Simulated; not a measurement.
# Two states of CuO

```xyz
4
Lattice="4.2054 2.1027 2.1027 2.1027 4.2054 2.1027 2.1027 2.1027 4.2054" Properties=species:S:1:pos:R:3 pbc="T T T"
Cu    0.0000    0.0000    0.0000
Cu    4.2054    4.2054    4.2054
O     2.1027    2.1027    2.1027
O     6.3081    6.3081    6.3081
```

Level: r2SCAN; 500 eV; 7×7×7 Γ-centred mesh; fermi-dirac occupations (width 0.1 eV); the program, fixed geometry.

State A: Cu1 up, Cu2 up, O3 up, O4 up (collinear spin). State B: no moments (no spin polarisation).

Compare the two self-consistent states.

State A is lower by 24.3 meV an atom at zero smearing; in free energy at this smearing B lies +18.7 meV an atom from A.

| state | free energy (meV/atom) | largest moment in a small sphere (μB) | net moment (μB/cell) | gap on mesh (eV) | pressure (GPa) | largest force (eV/Å) |
| --- | --- | --- | --- | --- | --- | --- |
| A | 0.0 | 0.61 | 1.87 | metal | -0.3 | 0.00 |
| B | 18.7 | 0.00 | 0.00 | metal | -2.4 | 0.00 |

Origin: a known structure type with other elements, at an estimated volume, so it need not be a known compound. Caveats: the k mesh is coarse if the cell is a metal.

Timing: of two timed runs behind this (inputs of 4 atoms), the shorter took 20 s of wall time and the longer 34 s, on one thread of Intel Xeon 6975P-C (Granite Rapids). The hosts were shared, so the times are rough. The program was a development build.
